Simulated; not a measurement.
Molecular dynamics on a 2×2×2 supercell (16 atoms) of LaSb (rocksalt), relaxed with r2SCAN. Forces come from r2SCAN: constant energy and volume (NVE), velocities drawn at 600 K, steps of 1 fs. Spin polarisation is off, nuclei are classical, and the run is far too short for thermal averages.

```yaml
crystal:
  lattice:
    - [0.0, 6.5627809145, 6.5627809145]
    - [6.5627809145, 0.0, 6.5627809145]
    - [6.5627809145, 6.5627809145, 0.0]
  atoms:
    - { symbol: La, position: [0.0, 0.0, 0.0] }
    - { symbol: Sb, position: [0.25, 0.25, 0.25] }
    - { symbol: La, position: [0.0, 0.0, 0.5] }
    - { symbol: Sb, position: [0.25, 0.25, 0.75] }
    - { symbol: La, position: [0.0, 0.5, 0.0] }
    - { symbol: Sb, position: [0.25, 0.75, 0.25] }
    - { symbol: La, position: [0.0, 0.5, 0.5] }
    - { symbol: Sb, position: [0.25, 0.75, 0.75] }
    - { symbol: La, position: [0.5, 0.0, 0.0] }
    - { symbol: Sb, position: [0.75, 0.25, 0.25] }
    - { symbol: La, position: [0.5, 0.0, 0.5] }
    - { symbol: Sb, position: [0.75, 0.25, 0.75] }
    - { symbol: La, position: [0.5, 0.5, 0.0] }
    - { symbol: Sb, position: [0.75, 0.75, 0.25] }
    - { symbol: La, position: [0.5, 0.5, 0.5] }
    - { symbol: Sb, position: [0.75, 0.75, 0.75] }
kpoints:
  mp_grid: { grid: [2, 2, 2] }
hamiltonian:
  xc: r2scan
scf:
  occupations: { method: fermi_dirac, width: 0.052 }
md:
  ensemble: nve
  temperature: 600
  timestep: 1.0
  n_steps: 20
  initial_velocities: maxwell_boltzmann
  seed: 2822
```

Command: `dft run input.yaml --threads 4 --pin off --max-ram 3686MiB --backend cpu --events-out ev --progress --plain --runs-dir out`. It ended after 7.6 min on 4 threads of Arm Neoverse V1 (shared host); peak host memory 3.2 GiB.

```
step  t (fs)  T (K)  free energy F from step 0 (meV/atom)  kinetic energy (meV/atom)  largest force (eV/Å)
   0       0    600                                   0.0                       72.7                  0.00
   1       1    600                                   0.0                       72.7                  0.03
   2       2    599                                   0.1                       72.6                  0.06
   3       3    598                                   0.2                       72.5                  0.09
   4       4    596                                   0.4                       72.3                  0.12
   5       5    594                                   0.7                       72.0                  0.15
   6       6    592                                   1.0                       71.7                  0.18
   7       7    589                                   1.3                       71.4                  0.21
   8       8    586                                   1.7                       71.0                  0.24
   9       9    582                                   2.2                       70.5                  0.27
  10      10    578                                   2.7                       70.0                  0.30
  11      11    573                                   3.2                       69.5                  0.33
  12      12    568                                   3.8                       68.9                  0.36
  13      13    563                                   4.5                       68.2                  0.39
  14      14    557                                   5.2                       67.5                  0.42
  15      15    551                                   5.9                       66.8                  0.45
  16      16    545                                   6.7                       66.0                  0.48
  17      17    538                                   7.6                       65.2                  0.51
  18      18    530                                   8.4                       64.3                  0.54
  19      19    523                                   9.3                       63.4                  0.57
  20      20    515                                  10.3                       62.4                  0.60
```

The temperature goes from 600 K to 515 K in 20 fs. The conserved energy stays within 0.00 meV an atom. By the last step the atoms have moved 0.06 Å in the root mean square, the drift of the whole cell taken out, 0.10 Å at most. The job's limit cut the run after 20 of 20 steps.

Positions (Å) and forces (eV/Å) at step 20:
```
La  -0.010   0.027  -0.075    -0.055  -0.042   0.422
Sb   3.303   3.338   3.244     0.004  -0.342   0.158
La   3.289   3.261   0.041     0.004   0.103  -0.299
Sb   6.571   6.575   3.335    -0.071  -0.081  -0.318
La   3.233   0.047   3.264     0.125  -0.294   0.081
Sb   6.523   3.373   6.565     0.174  -0.429   0.040
La   6.598   3.219   3.289    -0.010   0.373   0.018
Sb   9.816   6.547   6.529     0.178  -0.040   0.095
La  -0.014   3.267   3.271    -0.036  -0.066   0.025
Sb   3.264   6.503   6.563    -0.037   0.234   0.002
La   3.242   6.508   3.325     0.371   0.416  -0.235
Sb   6.611   9.830   6.610    -0.306   0.254  -0.151
La   3.278   3.264   6.529     0.109   0.002   0.264
Sb   6.604   6.532   9.808    -0.273   0.117   0.227
La   6.576   6.620   6.585    -0.085  -0.215  -0.210
Sb   9.878   9.847   9.872    -0.092   0.010  -0.118
```
